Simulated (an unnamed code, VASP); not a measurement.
**NaH13O7 in VASP and in the unnamed code**

```
O H Na
1.0
     6.26922    0.00000    0.00000
     0.00000    6.26922    0.00000
     0.00000    0.00000    6.26922
O H Na
7 13 1
Cartesian
  4.7165 4.9450 4.0761
  2.3748 3.8554 2.9375
  1.7525 1.6747 1.0380
  4.6218 2.5479 6.0928
  0.9590 2.5211 4.9317
  3.3626 1.5877 3.8509
  3.8438 0.0842 1.7303
  4.8348 5.6093 3.3591
  3.8542 4.5540 3.7922
  1.6382 3.7511 3.5861
  2.8912 3.0241 3.1694
  1.8727 2.4636 1.6076
  2.5592 1.0994 1.2240
  4.1481 2.1762 5.2977
  4.4812 1.8640 6.7819
  1.3693 2.2365 5.8103
  0.0020 2.4979 5.1568
  3.5943 0.9704 3.0566
  2.4191 1.4344 4.0827
  3.1758 -0.5996 1.9582
  4.7602 4.9526 0.0993
```

Alike in both runs: functional PBE; dispersion D3(BJ); k mesh 1 × 1 × 1; occupations fermi-dirac, width 0.02 eV; no spin polarisation.

The unnamed code relaxed the structure, and its values are those at the end. VASP's run is a single point on that final structure, the one shown.

|  | VASP | unnamed code |
| --- | --- | --- |
| version | VASP 6.6.1 | unnamed code |
| potentials or method | VASP PAW PBE potentials, release 64 (O, H, Na_pv) | scalar-relativistic, plane waves, PAW |
| plane-wave cutoff (eV) | 520 | 420 |
| valence electrons in the cell | 62 | 64 |

VASP gave:

| Quantity | Value |
| --- | --- |
| gap on the k mesh at the Fermi level (eV) | 4.04 |
| rms of the force components (eV/Å) | 0.060 |
| dispersion energy (meV/atom) | -38.2 |

**Question.** Estimate the unnamed code's values.

**Answer.** gap on the k mesh at the Fermi level (eV): 4.03; rms of the force components (eV/Å): 0.084; dispersion energy (meV/atom): -38.2.

The two sets of potentials don't hold the same shells in valence. The unnamed code warned: «dispersion_switch_in_reach».

PBE gaps usually lie below the measured ones, often by a third to a half.

Time and hardware:

|  | VASP | unnamed code |
| --- | --- | --- |
| wall time | not given | 28 s |
| run on | 1 core | 1 thread |
| processor | Intel Xeon Platinum 8488C (Sapphire Rapids) | Arm Neoverse V1 |
| launch command | `mpirun -np 1 vasp_gam > vasp.out` | `dft run input.yaml --threads 1 --pin off --max-ram 3072MiB --backend cpu --events-out ev --progress --plain --runs-dir out` |

Each run was timed once on a shared host, so it is rough. The unnamed code's time covers its whole relaxation, of 14 steps. The unnamed code was a development build.
